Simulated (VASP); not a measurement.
BeI2:

```
Be I
1.0
     4.37764    0.00000    0.00000
     0.00000    4.37764    0.00000
     0.00000    0.00000    6.68847
Be I
1 2
Direct
  0.00000 0.00000 0.00000
  0.50000 0.50000 0.00000
  0.50000 0.50000 0.50000
```

The cell was built by a generator and needn't be a form met in nature.

* Program: VASP 6.6.1
* Task: relaxation of cell and atoms
* Functional: PBE
* Potentials or basis: VASP PAW PBE potentials, release 64 (Be, I)
* Cutoff: 600 eV
* k mesh: 6 × 6 × 4
* Occupations: gaussian, width 0.05 eV
* Spin: no spin polarisation

At the start: pressure -2.8 GPa; volume 42.73 Å³/atom.

Question: Where does the relaxation end?

Answer: Over 20 steps the energy falls by 434.7 meV/atom and the volume is 36.39 Å³/atom (-14.8 %); space group P4/mmm (No. 123, to 0.05 Å).

The path:
```csv
step,energy change (eV),largest force (eV/Å),pressure (GPa),volume (Å³)
1,0.0000,0.0000,-2.83,128.18
2,-0.3356,0.0000,-2.13,114.60
3,-0.3637,0.0000,9.11,78.87
4,-0.6137,0.0000,0.94,97.97
5,-0.6265,0.0000,1.29,94.75
6,-0.9476,0.0000,2.98,91.90
7,-0.8899,0.0000,7.71,86.93
8,-1.0559,0.0000,4.20,89.85
9,-1.2317,0.0000,2.39,97.82
10,-1.2515,0.0000,1.96,100.77
11,-1.2580,0.0000,1.37,106.71
12,-1.2594,0.0000,1.54,105.03
13,-1.3037,0.0000,-0.07,110.45
14,-1.3037,0.0000,-0.06,110.41
15,-1.3036,0.0000,-0.01,110.30
16,-1.3038,0.0000,-0.01,110.11
17,-1.3041,0.0000,0.01,109.54
18,-1.3038,0.0000,0.09,108.42
19,-1.3041,0.0000,0.04,109.07
20,-1.3041,0.0000,0.03,109.17
```

Final structure:
```
CELL_PARAMETERS angstrom
3.62784 0.00000 0.00000
0.00000 3.62784 0.00000
0.00000 0.00000 8.29514
ATOMIC_POSITIONS crystal
Be 0.00000 0.00000 0.00000
I 0.50000 0.50000 0.00000
I 0.50000 0.50000 0.50000
```

Caveat: this functional lacks dispersion, which binds the layers, so the pressure and a relaxed spacing across them are unreliable.

Cost: the PBE cell relaxation behind this (3 atoms in its input) needed 6.4 min on one MPI rank of Intel Xeon Platinum 8488C (Sapphire Rapids). Launch command: `mpirun -np 1 vasp_std > vasp.out`. The host was shared with other jobs.
